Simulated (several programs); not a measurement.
What each method gives for ZnFCl (Janus 1T monolayer)

ZnFCl as a Janus 1T monolayer, relaxed with r2SCAN in the unnamed code, was computed with several methods. In-plane lattice: a = 3.353 Å, b = 3.353 Å, γ = 120.0°; thickness between the outer nuclei 2.31 Å. Zn is surrounded by 3 F at 2.13 Å and 3 Cl at 2.40 Å; F is surrounded by 3 Zn at 2.13 Å; Cl is surrounded by 3 Zn at 2.40 Å. Note: simulated data, non-magnetic, for a generated structure that need not be the stable one.

```
CELL_PARAMETERS angstrom
3.35272 0.00000 0.00000
-1.67636 2.90354 0.00000
0.00000 0.00000 28.34942
ATOMIC_POSITIONS crystal
Zn 0.00000 0.00000 0.32354
F 0.33333 0.66667 0.35519
Cl 0.66667 0.33333 0.27368
```
The sheet repeats along a and b alone.

Gaps and times are for a single point on this cell. Times are rough, from shared hosts (Arm Neoverse V2; Intel Xeon 6975P-C), and each method has its own mesh and cell size. PM6 (MOPAC), PM7 (MOPAC), GFN1-xTB (tblite), GFN2-xTB (tblite) treat a cluster of cells at its zone centre, which samples few k points: where these miss a band edge, the gap comes out too large for that reason alone. Gaps from k meshes are read at a limited set of points (mesh, symmetry points, PBE's band edges), so each method's own least gap may be somewhat smaller. xTB and the PM methods were fitted mostly to molecules, and can miss a solid's gap by electronvolts. Minimal bases can be far off for gaps. Times of the plane-wave rungs are withheld (a dash), since they come from other jobs, hosts and meshes; the meshes of hybrids and Hartree-Fock don't converge their gaps to the digits shown. GLLB-SC's gap includes the derivative discontinuity. d marks a direct gap, i an indirect one (no mark: not told apart), a dash a value that wasn't computed or didn't pass its checks.

```csv
method,kind,gap (eV),atoms computed,processor time
PM7 (MOPAC),semi-empirical,6.50,cluster,–
PM6 (MOPAC),semi-empirical,5.94,cluster,–
GFN1-xTB (tblite),tight binding,3.48,cluster,–
GFN2-xTB (tblite),tight binding,4.84,cluster,–
"light PBE (260 eV, its own mesh)",light plane-wave,3.55 d,3,2.7 s
PBE/single zeta (GPAW),small basis,3.49 d,3,–
LDA,semilocal,3.29 d,3,–
PBE,semilocal,3.51 d,3,–
r2SCAN,semilocal,4.13 d,3,–
GLLB-SC (GPAW),model potential,6.06,3,–
LC-ωPBE,hybrid,10.40 d,3,–
PBE0,hybrid,5.79 d,3,–
HSE06,hybrid,5.05 d,3,–
r2SCANh,hybrid,4.95 d,3,–
```

Against HSE06 (5.05 eV) the nearest gap at the points sampled is that of r2SCANh (-0.10 eV) and the farthest that of LC-ωPBE (+5.35 eV). HSE06 is only a yardstick of convenience: for gaps this wide it usually falls short of measured ones, so a larger value can be the better one.
